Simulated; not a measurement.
Method: DFT PBE, scalar-relativistic, plane waves, PAW. All cells share a 420 eV cutoff and Γ-centred k meshes spaced at most about 0.3 Å⁻¹ (about 0.25 or finer for metals, 2π included). No spin polarisation.

Each guess is relaxed in cell and atoms at zero pressure, on a coarse mesh first where it starts far from rest and then on a converged one. The steps can't lower the symmetry of the start, but it can rise. Energies are static (0 K, no zero-point motion).

Two unrelaxed guesses for BaSn4Au:

A.

```
CELL_PARAMETERS angstrom
4.27429 0.00000 0.00000
-2.13715 3.70164 0.00000
0.00000 0.00000 8.85730
ATOMIC_POSITIONS crystal
Ba 0.00000 0.00000 0.00000
Sn 0.33333 0.66667 0.73669
Sn 0.33333 0.66667 0.26331
Sn 0.66667 0.33333 0.73669
Sn 0.66667 0.33333 0.26331
Au 0.00000 0.00000 0.50000
```

B.

```
CELL_PARAMETERS angstrom
4.86358 0.00000 0.00000
-2.43179 4.21198 0.00000
0.00000 0.00000 8.31895
ATOMIC_POSITIONS crystal
Ba 0.00000 0.00000 0.00000
Sn 0.00000 0.00000 0.73035
Sn 0.00000 0.00000 0.26965
Sn 0.33333 0.66667 0.50000
Sn 0.66667 0.33333 0.50000
Au 0.00000 0.00000 0.50000
```

**Question.** Do they relax into the same structure? If not, which is lower?

**Answer.** No. A ends lower, by 0.67 eV/atom. A: P6/mmm at 23.4 Å³/atom → P6/mmm at 29.1 Å³/atom; B: P6/mmm at 28.4 Å³/atom → P6/mmm at 47.7 Å³/atom. Counting all near atoms (those within 1.25 times the shortest distance at each site; a plus sign parts nearer from farther groups; a slash parts the counts of unlike sites), the end of A has Ba 14, Sn 4+3, Au 14 and the end of B has Ba 2, Sn 1/6, Au 2+6. End of A. Conventional cell: a = 5.320 Å, c = 7.112 Å. Ba is surrounded by 2 Au at 3.56 Å and 12 Sn at 3.73 Å; around Sn lie 1 Sn at 2.90 Å, 3 Sn at 3.07 Å, 3 Au at 3.40 Å and 3 Ba at 3.73 Å; Au is surrounded by 12 Sn at 3.40 Å and 2 Ba at 3.56 Å. End of B. Conventional cell: a = 5.230 Å, c = 12.089 Å. Around Ba lie 2 Sn at 3.39 Å; Sn on a site of symmetry 6mm is surrounded by 1 Au at 2.66 Å and 1 Ba at 3.39 Å; Au has 2 Sn at 2.66 Å and 6 Sn at 3.02 Å; 1 more site not described.

Ends held by symmetry can be saddle points. Spin–orbit coupling, which can matter for Au, is left out.
